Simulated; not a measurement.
Theory: DFT PBE, scalar-relativistic, plane waves, PAW. All cells share a 420 eV cutoff and Γ-centred k meshes spaced about 0.3 Å⁻¹ or finer (0.25 for metals, 2π included). No spin polarisation.

These are static total energies at zero pressure.

Two relaxed structures of Sc₂Ga₃N₃:

A.

```xyz
8
Lattice="3.1024 0.0000 0.0000 0.0000 3.1024 0.0000 0.0000 0.0000 11.7965" Properties=species:S:1:pos:R:3 pbc="T T T"
Sc    1.5512    1.5512    9.6079
Sc    1.5512    1.5512    2.1886
Ga    0.0000    0.0000    0.0000
Ga    0.0000    0.0000    4.5081
Ga    0.0000    0.0000    7.2884
N     0.0000    0.0000    9.6199
N     0.0000    0.0000    2.1766
N     1.5512    1.5512    0.0000
```

B.

```xyz
8
Lattice="-1.5532 1.5532 11.5159 1.5532 -1.5532 11.5159 1.5532 1.5532 -11.5159" Properties=species:S:1:pos:R:3 pbc="T T T"
Sc    0.0000    0.0000   13.6872
Sc    0.0000    0.0000    9.3446
Ga    0.0000    0.0000    0.0000
Ga    0.0000    0.0000    4.6839
Ga    0.0000    0.0000   18.3479
N     0.0000    0.0000    2.1654
N     0.0000    0.0000   20.8664
N     0.0000    0.0000   11.5159
```

**Question.** Which is lower in energy, and by how much?

**Answer.** B is lower, by 13 meV/atom. A has space group P4/mmm (No. 123), 14.2 Å³/atom and no gap on its mesh; B has space group I4/mmm (No. 139), 13.9 Å³/atom and no gap. Counting N atoms around Ga and Sc (those within 1.25 times the shortest such distance or 1.15 times the sum of covalent radii, 1.27 where that leaves under three; the shortest distance is added where it exceeds 1.18 times the sum of covalent radii; a slash parts the counts of unlike sites), A has Sc 5, Ga 1 from 2.3 Å/6 and B has Sc 5, Ga 1 from 2.5 Å/6. In A, Sc is surrounded by 5 N at 2.19 Å, 8 Ga at 3.10–3.19 Å and 4 Sc at 3.10 Å; Ga on a site of symmetry 4/mmm is surrounded by 6 N at 2.18–2.19 Å, 8 Sc at 3.10 Å and 4 Ga at 3.10 Å; N on a site of symmetry 4mm has 1 Ga at 2.18 Å, 4 Sc at 2.19 Å and 1 Ga at 2.33 Å; 2 more sites not described. In B, Sc is surrounded by 5 N at 2.17–2.20 Å, 4 Ga at 3.09 Å and 4 Sc at 3.11 Å; around Ga on a site of symmetry 4/mmm lie 6 N at 2.17–2.20 Å, 8 Sc at 3.09 Å and 4 Ga at 3.11 Å; N on a site of symmetry 4mm has 1 Ga at 2.17 Å, 4 Sc at 2.20 Å and 1 Ga at 2.52 Å; 2 more sites not described. Both come from trial cells of a structure search, whose lowest cell (P-3m1, 14.4 Å³/atom) lies 29 meV/atom below the lower of the two.

For metals, differences of a few meV/atom aren't resolved. Trial moments fell under 0.15 μB along the way in P4/mmm and I4/mmm; another start might hold them. Cells relaxed within their symmetry can be saddle points. Some structure types and database cells were kept out of the candidates from the start, so a known form may be missing.

Wall times with 8 atoms in the input, where recorded: PBE single point (4 runs), 12 to 32 s each; PBE cell relaxation (3 runs), 63 s to 3.9 min each. They ran on one thread of AMD EPYC 9R45 (Zen 5). Launch command: `dft run input.yaml --threads 1 --pin off --max-ram 2560MiB --backend cpu --events-out ev --progress --plain --runs-dir out`. The times give a sense of scale, and aren't a controlled comparison. The hosts were shared, and the program was a development build.
